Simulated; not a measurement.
Energy ranking of HoGeF₄ structures

Level of theory: DFT PBE, scalar-relativistic, plane waves, PAW, and for the lanthanide a 4f-in-core norm-conserving potential. All cells share a 690 eV cutoff and Γ-centred k meshes spaced at most about 0.3 Å⁻¹ (about 0.25 or finer for metals, 2π included). No spin polarisation.

Energies over the elements count from the elements' standard structures at the same level (F₂ as a molecule), with no fitted energy shifts.

These are static total energies at zero pressure. Only the structures computed here compete, so a lower one can exist. No dispersion correction is applied, so the spacing and binding between layers, chains or molecules are poorly described (Cmmm), and this can change margins and order among such cells. In Cmmm, P4/mmm at 15.3 Å³/atom, P4/mmm at 17.1 Å³/atom, F-43m an odd number of valence electrons (the lanthanide is held trivalent, its 4f shell in the core) allows no gap without spin; another valence of the lanthanide, a larger cell or a magnetic state could open one. A magnetic state wasn't ruled out in cells without spin, among them Cmmm, P4/mmm at 15.3 Å³/atom, P4/mmm at 17.1 Å³/atom, F-43m.

Invented guesses were relaxed alike, and ends that match in structure were merged. ΔE counts from the first row. Coordination counts F atoms around Ge and Ho (those within 1.25 times the shortest such distance or 1.15 times the sum of covalent radii, 1.27 where that leaves under three; a plus sign parts nearer from farther groups; the shortest distance is added where it exceeds 1.18 times the sum of covalent radii). The ends were matched against large subsets of the Crystallography Open Database and the Materials Project, so a missing match doesn't prove that a structure is unreported.

| # | reached from | type and space group | atoms | Å³/atom | coordination | ΔE (meV/atom) | gap on mesh (eV) | in databases |
| --- | --- | --- | --- | --- | --- | --- | --- | --- |
| 1 | NbMoO4 type (Cmmm) | Cmmm (No. 65) | 6 | 24.5 | Ho 6, Ge 4 from 2.4 Å | 0 | 0.00 | no match |
| 2 | random cell | P4/mmm (No. 123) | 6 | 15.3 | Ho 8, Ge 8 from 2.6 Å | 143 | 0.00 | no match |
| 3 | random cell | P4/mmm (No. 123) | 6 | 17.1 | Ho 2, Ge 2+8 from 2.4 Å | 998 | 0.00 | no match |
| 4 | ZrZnNi4 type (F-43m) | F-43m (No. 216) | 6 | 12.8 | Ho 12, Ge 12 from 2.8 Å | 1401 | 0.00 | no match |

The lowest: Space group Cmmm (No. 65), orthorhombic, a = 7.619 Å, b = 11.180 Å, c = 3.449 Å. Ho has 6 F at 2.17 Å; around Ge lie 4 F at 2.38 Å; F on a site of symmetry 2mm is surrounded by 1 Ho at 2.17 Å and 2 Ge at 2.38 Å; around F on a site of symmetry m2m lie 2 Ho at 2.17 Å. Its energy over the elements is −2.85 eV/atom. Whether it is stable depends on the other phases of the system, which aren't compared here. An observed structure of this formula, if there is one, may be missing.

```
Ho Ge F
1.0
     3.80940   -5.59021    0.00000
     3.80940    5.59021    0.00000
     0.00000    0.00000    3.44928
Ho Ge F
1 1 4
Cartesian
  3.8094 0.0000 1.7246
  0.0000 0.0000 0.0000
  1.6344 0.0000 1.7246
  5.9844 0.0000 1.7246
  3.8094 -1.3238 0.0000
  3.8094 1.3238 0.0000
```

The second: Space group P4/mmm (No. 123), tetragonal, a = 3.985 Å, c = 5.763 Å. Around Ho lie 8 F at 2.36 Å and 2 Ge at 2.88 Å; Ge has 8 F at 2.57 Å and 2 Ho at 2.88 Å; around F lie 2 Ho at 2.36 Å, 1 F at 2.53 Å, 2 Ge at 2.57 Å and 4 F at 2.82 Å. Counting F atoms around Ge and Ho, the first has Ho 6, Ge 4 from 2.4 Å and the second has Ho 8, Ge 8 from 2.6 Å. Cells relaxed within their symmetry can be saddle points. Some types were kept out of the candidates beforehand, so the set may lack a known form.

The lanthanide is trivalent by construction, without f bands, f moments or other valences. The reference runs of the other elements, and any phases without the lanthanide, used 420 eV, which shifts energies against them by under 10 meV/atom. The lanthanide's reference is the lowest of its hcp, dhcp and fcc cells.
